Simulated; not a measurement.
ReO3-type CrF3

The computed numbers are results of PBE+U (U_eff = 3.7 eV on Cr 3d), scalar-relativistic (collinear spin) in a plane-wave PAW code at 420 eV, Γ-centred 6×6×3 mesh, 0.05 eV Gaussian smearing; PAW files: the program's generated set soft_2.

```
CELL_PARAMETERS angstrom
3.85889 0.00000 3.85889
0.00000 3.85889 3.85889
0.00000 0.00000 7.71778
ATOMIC_POSITIONS crystal
Cr 0.00000 0.00000 0.00000
F 0.50000 0.00000 0.75000
F 0.00000 0.00000 0.25000
F 0.00000 0.50000 0.75000
Cr 0.00000 0.00000 0.50000
F 0.50000 0.00000 0.25000
F 0.00000 0.00000 0.75000
F 0.00000 0.50000 0.25000
```

This is a trial structure made by placing the elements on a prototype's sites, so it needn't be the stable form. The ideal cubic cell shuts out tilts of the octahedra, which such structures often take.

Magnetic state: antiferromagnetic, site spin moments Cr 2.42, -2.42 μB.

The pressure at this geometry is 0.0 GPa.

Q: Which orbitals make up the states within about 0.6 eV of each band edge?

A: Valence edge: F 2p 51 %, Cr 3d 49 %. Conduction edge: Cr 3d 83 %, F 2p 10 %. Shares are among the projected shells; the gap is 3.17 eV.

Density of states (tetrahedra, averaged over 0.5 eV; states/eV per cell of 8 atoms; energy in eV from the Fermi level):

```tsv
E (eV)	DOS
-7.10	0.8
-6.60	5.1
-6.10	7.6
-5.60	16.2
-5.10	6.3
-4.60	0.0
-4.10	7.8
-3.60	9.9
-3.10	13.2
-2.60	5.1
-2.10	5.9
-1.60	6.1
-1.10	0.0
-0.60	0.0
-0.10	0.0
0.40	0.0
0.90	0.0
1.40	0.1
1.90	4.7
2.40	3.2
2.90	0.0
3.40	5.5
3.90	9.9
4.40	3.6
4.90	1.1
5.40	0.0
5.90	0.2
```

The valence edge mixes anion p with metal states, so the bond is partly covalent and the gap isn't a plain transfer from F to Cr.

With a Hubbard U or exact exchange the result depends on the state in which the open shell ends, and a lower one can't be excluded. Site moments are of spin, integrated over atomic spheres.

Run time: the run behind this (8 atoms in its input, 2 SCF iterations) took 56 s of wall time on 2 threads of Intel Xeon Platinum 8375C (Ice Lake), with a peak memory of 1.1 GiB. The command was `dft run input.yaml --threads 2 --pin off --max-ram 2662MiB --backend cpu --events-out ev --progress --plain --runs-dir out`. The host was shared, so the time is rough. The program was a development build.
